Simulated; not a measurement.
An input:

```yaml
crystal:
  lattice:
    - [3.5958933306, 0.0, 0.0]
    - [-1.7979466653, 3.1141349736, 0.0]
    - [0.0, 0.0, 5.6118077266]
  atoms:
    - { symbol: Lu, position: [0.3333333333, 0.6666666667, 0.25] }
    - { symbol: Lu, position: [0.6666666667, 0.3333333333, 0.75] }
hamiltonian:
  xc: r2scan
  pseudopotentials:
    kind: paw
    paw:
      Lu: "pseudopotentials/Lu.paw"
basis:
  ecutwfc: 500
  fft_grid_basis: typed
kpoints:
  mp_grid: { grid: [17, 17, 10], shift: [0, 0, 0] }
magnetization:
  spin_polarized: false
scf:
  occupations: { method: fermi_dirac, width: 0.1 }
output:
  stress: true
```

Output

```
band count auto-derived: 31, from the close of a first SCF at 30 (N_el = 50.0; filled up to band 25; 30 by the electrons, moments and atoms)
Engine: dft, x86_64-unknown-linux-gnu
Pseudopotentials: kind: paw
Pseudopotential: Lu, paw, valence charge 25, recommended cutoff 500 eV (meta_gga) 
Functional definition: r2SCAN
  parameter k0 = 0.174
  parameter k1 = 0.065
  parameter a1 = 4.9479
  exchange = r2scan_x(k0 = k0, k1 = k1, a1 = a1)
  correlation = r2scan_c
Crystal: 2 atoms, lattice volume = 62.842 Å³
Basis set: ecut = 500 eV, 1641 PW (Γ), exchange–correlation on 108×108×180 points (64 copies of the dense FFT grid, shifted against one another)
Bands: 30, of which v1, the nominal top of the filled ones, is band 25 counted from 1 (24 counted from 0)
Symmetry: 24 space group operations
Space group: P63/mmc (ITA 194), of the structure as read, at distance tolerance 4.0e-5 Å
k-points: 198 of 2890
Non-local potential: Lu, projectors of the file, l = 0: 3, l = 1: 2, l = 2: 2, l = 3: 3
PAW form: soft (Blöchl's): semilocal exchange-correlation on the pseudo side does not see the compensation charge
PAW frozen core: Lu, regenerated for the run's functional (the file was generated under x = pbe(κ = 0.804, μ = 0.2195149727645171), c = pbe(β = 0.06672455060314922))
PAW one-centre angular grid: Lu, 974 points (default); XC on 160 Gauss nodes
Initial density: superposition of atomic densities (neutral atoms: chi_scale 0, normalization atom), corrected by the library's trained network
Initial wavefunctions: pseudopotential atomic-orbital guess
Functional: x = r2scan, c = r2scan; τ floored in thin density (d = 2e-4 eV/Å³)
SCF iter   1: F=—  HF=-29487.423083 eV  |F-HF|=—  |Δ(HF+E_count)|=         —  Δρ=9.00e-3  dr2=3.03e-2  dr2_τ=1.76e-2  ethr=1.77e-3  ⟨swp⟩=5.2  Hψ=22772  notcnv=0
SCF iter   2: F=—  HF=-29487.406893 eV  |F-HF|=—  |Δ(HF+E_count)|=   1.62e-2  Δρ=6.03e-3  dr2=9.89e-3  dr2_τ=4.59e-3  ethr=6.05e-5  ⟨swp⟩=3.0  Hψ=14103  notcnv=0
SCF iter   3: F=—  HF=-29487.396553 eV  |F-HF|=—  |Δ(HF+E_count)|=   1.03e-2  Δρ=3.45e-3  dr2=3.27e-3  dr2_τ=3.08e-4  ethr=1.98e-5  ⟨swp⟩=2.0  Hψ=12137  notcnv=0
SCF iter   4: F=—  HF=-29487.399307 eV  |F-HF|=—  |Δ(HF+E_count)|=   2.75e-3  Δρ=8.03e-4  dr2=4.36e-4  dr2_τ=1.09e-5  ethr=6.54e-6  ⟨swp⟩=2.0  Hψ=10948  notcnv=0
SCF iter   5: F=—  HF=-29487.399065 eV  |F-HF|=—  |Δ(HF+E_count)|=   2.42e-4  Δρ=2.32e-4  dr2=4.60e-5  dr2_τ=4.43e-7  ethr=8.73e-7  ⟨swp⟩=2.0  Hψ=10933  notcnv=0
SCF iter   6: F=—  HF=-29487.399075 eV  |F-HF|=—  |Δ(HF+E_count)|=   9.18e-6  Δρ=7.93e-5  dr2=2.96e-6  dr2_τ=3.19e-7  ethr=9.21e-8  ⟨swp⟩=2.0  Hψ=10402  notcnv=0
SCF iter   7: F=-29487.399067 eV  HF=-29487.399067 eV  |F-HF|=5.29e-9  |Δ(HF+E_count)|=   7.08e-6  Δρ=8.56e-6  dr2=3.35e-8  dr2_τ=5.26e-9  ethr=2.00e-10  ⟨swp⟩=6.6  Hψ=39246  notcnv=0
SCF 1, on 30 bands, converged in 7 iterations: F = -29487.399067 eV; the run's SCF on all bands comes behind
The result of the SCF on 30 bands, without forces or a stress, told ahead of the SCF on all bands, whose result is the run's:
SCF converged after 7 iterations
Free energy (F): -29487.399067 eV
Harris-Foulkes:  -29487.399067 eV  (|F-HF|=5.29e-9)
Internal energy: -29487.287576 eV  (E = F + TS)
E sigma→0 (E₀):  -29487.343322 eV
Entropy (-TS):   -0.111492 eV (-55.746 meV/atom)
Fermi energy:    12.491329 eV
--- Per-component energies (eV) ---
  E_band       = -96.264952
  E_kinetic    = 832.724470
  E_local      = -13821.320363  (includes V_loc(G=0)·N_el)
  E_nonlocal   = 1140.707133
  E_hartree    = 5787.019766
  E_xc         = -425.859907
  E_vxc        = -579.859180  (∫ρ·V_xc dr)
  E_paw        = -14767.088736  (= ΣΔE_a)
  E_vpaw       = 725.739519  (= ΣTr[D̂ρ^β])
  E_aug_tail   = 0.000026  (compensation charges beyond the density's cutoff)
  E_vtau       = 31.719871  (kinetic-family band-sum trace: ∫τ·v_τ [+ j·A + Jᵃ·Aᵃ] dr)
  E_ewald      = -8234.825010
  E_core_change = 1.355046  (= ΣΔE_core)
  E_smearing   = -0.111492  (= −TS)
  E_closure    = -0.000000  (closes the sum)
  Σ components = -29487.399067   (vs F -29487.399067, Δ=0.00e0)
--- Band table (eV; the first three rows and the last of 198) ---
  k-point 0: bands = ["-45.5014", "-45.4744", "-15.7432", "-15.3988", "-15.3988", "-15.3317", "-15.3317", "-15.3112", "6.4054", "7.3349", "7.3440", "7.3507", "7.3694", "7.3694", "7.3742", "7.3742", "7.3840", "7.3840", "7.3900", "7.4109", "7.4109", "7.4267", "7.4303", "10.2313", "12.8153", "14.8756", "14.8756", "15.3161", "15.5995", "15.5995"]
  k-point 1: bands = ["-45.5008", "-45.4751", "-15.7331", "-15.3971", "-15.3971", "-15.3333", "-15.3333", "-15.3222", "6.4771", "7.3328", "7.3474", "7.3493", "7.3636", "7.3636", "7.3807", "7.3807", "7.3815", "7.3815", "7.3896", "7.4132", "7.4132", "7.4268", "7.4302", "10.1043", "12.8438", "14.8298", "14.8298", "15.2341", "15.5301", "15.5301"]
  k-point 2: bands = ["-45.4988", "-45.4770", "-15.7036", "-15.3924", "-15.3924", "-15.3542", "-15.3381", "-15.3381", "6.6890", "7.3302", "7.3455", "7.3541", "7.3578", "7.3578", "7.3736", "7.3736", "7.3882", "7.3913", "7.3913", "7.4172", "7.4172", "7.4271", "7.4300", "9.7470", "12.9488", "14.7456", "14.7456", "15.0013", "15.3555", "15.3555"]
  k-point 197: bands = ["-45.4746", "-45.4746", "-15.6519", "-15.6519", "-15.5381", "-15.5381", "-15.3830", "-15.3830", "7.3637", "7.3637", "7.3684", "7.3684", "7.3718", "7.3718", "7.3786", "7.3786", "7.3867", "7.3867", "7.3906", "7.3906", "7.4103", "7.4103", "11.7725", "11.7725", "12.3012", "12.3012", "12.7402", "12.7402", "16.0230", "16.0230"]
Bands: 31, of which v1, the nominal top of the filled ones, is band 25 counted from 1 (24 counted from 0)
Initial density: handed on by an earlier stage of this run
iter 1 solved again at ethr=1.82e-8 eV; its pass at ethr=3.10e-3 eV (dr2=9.10e-6 eV) is discarded
SCF iter   1: F=—  HF=-29487.399067 eV  |F-HF|=—  |Δ(HF+E_count)|=         —  Δρ=8.89e-6  dr2=3.63e-8  dr2_τ=5.41e-9  ethr=1.82e-8  ⟨swp⟩=4.0  Hψ=46989  notcnv=0
SCF iter   2: F=-29487.399067 eV  HF=-29487.399067 eV  |F-HF|=4.43e-9  |Δ(HF+E_count)|=   2.27e-8  Δρ=5.06e-6  dr2=1.43e-8  dr2_τ=2.67e-10  ethr=7.26e-11  ⟨swp⟩=7.9  Hψ=32333  notcnv=0
SCF 2 converged in 2 iterations: F = -29487.399067 eV  dr2 = 1.43e-8
SCF converged after 9 iterations (7 of them on 30 bands)
Free energy (F): -29487.399067 eV
Harris-Foulkes:  -29487.399067 eV  (|F-HF|=4.43e-9)
Internal energy: -29487.287576 eV  (E = F + TS)
E sigma→0 (E₀):  -29487.343322 eV
Entropy (-TS):   -0.111492 eV (-55.746 meV/atom)
Fermi energy:    12.491335 eV
--- Per-component energies (eV) ---
  E_band       = -96.260430
  E_kinetic    = 832.724109
  E_local      = -13821.314418  (includes V_loc(G=0)·N_el)
  E_nonlocal   = 1140.708789
  E_hartree    = 5787.014898
  E_xc         = -425.859817
  E_vxc        = -579.859056  (∫ρ·V_xc dr)
  E_paw        = -14767.091199  (= ΣΔE_a)
  E_vpaw       = 725.736997  (= ΣTr[D̂ρ^β])
  E_aug_tail   = 0.000026  (compensation charges beyond the density's cutoff)
  E_vtau       = 31.719857  (kinetic-family band-sum trace: ∫τ·v_τ [+ j·A + Jᵃ·Aᵃ] dr)
  E_ewald      = -8234.825010
  E_core_change = 1.355046  (= ΣΔE_core)
  E_smearing   = -0.111492  (= −TS)
  E_closure    = -0.000000  (closes the sum)
  Σ components = -29487.399067   (vs F -29487.399067, Δ=0.00e0)
--- Stress (GPa, compression-positive) ---
       -3.287829      -0.000000       0.000000
       -0.000000      -3.287829       0.000000
        0.000000       0.000000      -2.858435
  P = ⅓ Tr σ = -3.1447 GPa (-31.447 kbar)
--- Band table (eV; the first three rows and the last of 198) ---
  k-point 0: bands = ["-45.5014", "-45.4744", "-15.7431", "-15.3987", "-15.3987", "-15.3316", "-15.3316", "-15.3111", "6.4054", "7.3350", "7.3441", "7.3508", "7.3695", "7.3695", "7.3744", "7.3744", "7.3841", "7.3841", "7.3901", "7.4110", "7.4110", "7.4269", "7.4304", "10.2314", "12.8153", "14.8756", "14.8756", "15.3161", "15.5995", "15.5995", "16.1059"]
  k-point 1: bands = ["-45.5007", "-45.4750", "-15.7330", "-15.3971", "-15.3971", "-15.3333", "-15.3333", "-15.3222", "6.4771", "7.3329", "7.3476", "7.3494", "7.3637", "7.3637", "7.3808", "7.3808", "7.3816", "7.3816", "7.3897", "7.4133", "7.4133", "7.4269", "7.4304", "10.1043", "12.8438", "14.8298", "14.8298", "15.2342", "15.5301", "15.5301", "16.2329"]
  k-point 2: bands = ["-45.4988", "-45.4769", "-15.7035", "-15.3923", "-15.3923", "-15.3542", "-15.3381", "-15.3381", "6.6890", "7.3303", "7.3456", "7.3543", "7.3580", "7.3580", "7.3738", "7.3738", "7.3883", "7.3915", "7.3915", "7.4173", "7.4173", "7.4272", "7.4301", "9.7470", "12.9488", "14.7456", "14.7456", "15.0014", "15.3555", "15.3555", "16.5548"]
  k-point 197: bands = ["-45.4746", "-45.4746", "-15.6519", "-15.6519", "-15.5381", "-15.5381", "-15.3829", "-15.3829", "7.3639", "7.3639", "7.3685", "7.3685", "7.3719", "7.3719", "7.3787", "7.3787", "7.3868", "7.3868", "7.3907", "7.3907", "7.4104", "7.4104", "11.7725", "11.7725", "12.3012", "12.3012", "12.7402", "12.7402", "16.0230", "16.0230", "17.8659"]
```

Cost: the r2SCAN equation of state behind this (2 atoms in its input) took 1.7 min (wall time) on one thread (processor not recorded). The program was a development build.
